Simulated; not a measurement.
Computed with an electronic-structure code, DFT PBE, scalar-relativistic, plane waves, PAW. All cells share a 420 eV cutoff and Γ-centred k meshes spaced about 0.3 Å⁻¹ or finer (0.25 for metals, 2π included). No spin polarisation.

All energies are static (0 K, no zero-point motion).

Two forms of Be3ZnSe4 were relaxed alike.

A.

```yaml
crystal:
  lattice:
    - [3.75518, 0.00000, 0.00000]
    - [0.00000, 3.76404, 5.33792]
    - [0.00000, -3.76404, 5.33792]
  atoms:
    - { symbol: Be, position: [0.00000, 0.37596, 0.87453] }
    - { symbol: Be, position: [0.00000, 0.87453, 0.37596] }
    - { symbol: Be, position: [0.50000, 0.87473, 0.87473] }
    - { symbol: Zn, position: [0.50000, 0.37340, 0.37340] }
    - { symbol: Se, position: [0.00000, 0.00006, 0.00006] }
    - { symbol: Se, position: [0.50000, 0.98064, 0.50660] }
    - { symbol: Se, position: [0.50000, 0.50660, 0.98064] }
    - { symbol: Se, position: [0.00000, 0.51409, 0.51409] }
```

B.

```yaml
crystal:
  lattice:
    - [7.50025, 0.00000, 0.00000]
    - [0.00000, 6.48242, 0.00000]
    - [0.00000, 0.00000, 6.17214]
  atoms:
    - { symbol: Be, position: [0.75058, 0.66379, 0.50100] }
    - { symbol: Be, position: [0.24942, 0.66379, 0.50100] }
    - { symbol: Be, position: [0.00000, 0.17530, 0.50137] }
    - { symbol: Be, position: [0.25058, 0.33621, 0.00100] }
    - { symbol: Be, position: [0.74942, 0.33621, 0.00100] }
    - { symbol: Be, position: [0.50000, 0.82470, 0.00137] }
    - { symbol: Zn, position: [0.00000, 0.83569, 0.00424] }
    - { symbol: Zn, position: [0.50000, 0.16431, 0.50424] }
    - { symbol: Se, position: [0.00000, 0.83991, 0.40249] }
    - { symbol: Se, position: [0.00000, 0.19192, 0.86683] }
    - { symbol: Se, position: [0.26515, 0.65689, 0.86654] }
    - { symbol: Se, position: [0.73485, 0.65689, 0.86654] }
    - { symbol: Se, position: [0.50000, 0.16009, 0.90249] }
    - { symbol: Se, position: [0.50000, 0.80808, 0.36683] }
    - { symbol: Se, position: [0.23485, 0.34311, 0.36654] }
    - { symbol: Se, position: [0.76515, 0.34311, 0.36654] }
```

Question: Which would you expect to be lower, and how large is the difference?

Answer: B is lower, by 16 meV/atom. A has Be and Zn ordered on zinc blende sites, space group Amm2 (No. 38), 18.9 Å³/atom and a gap of 2.47 eV on its mesh; B has Be and Zn ordered on wurtzite sites, space group Pmn2_1 (No. 31), 18.8 Å³/atom and a gap of 2.86 eV. In A, Be on a site of symmetry m is surrounded by 4 Se at 2.22–2.31 Å; around Zn lie 4 Se at 2.40–2.42 Å; Se on a site of symmetry mm2 is surrounded by 4 Be at 2.31 Å; 3 more sites not described. In B, Be on a site of symmetry 1 is surrounded by 4 Se at 2.24–2.27 Å; Zn has 4 Se at 2.45–2.46 Å; around Se on a site of symmetry m lie 3 Be at 2.26–2.27 Å and 1 Zn at 2.46 Å; 3 more sites not described. Both come from trial cells of a structure search.

Kohn–Sham gaps at this level usually fall short of measured ones. Cells relaxed within their symmetry can be saddle points.

Time and hardware: of two of the runs behind this (PBE cell relaxation; inputs of 8 to 16 atoms), the shorter needed 49 s of wall time and the longer 2 min, on 1 to 4 threads of Intel Xeon 6975P-C (Granite Rapids) or Intel Xeon at 2.3 GHz. Launch command of the longer: `dft run input.yaml --threads 4 --pin off --max-ram 9216MiB --backend cpu --events-out ev --progress --plain --runs-dir out`. The hosts were shared, and the program was a development build.
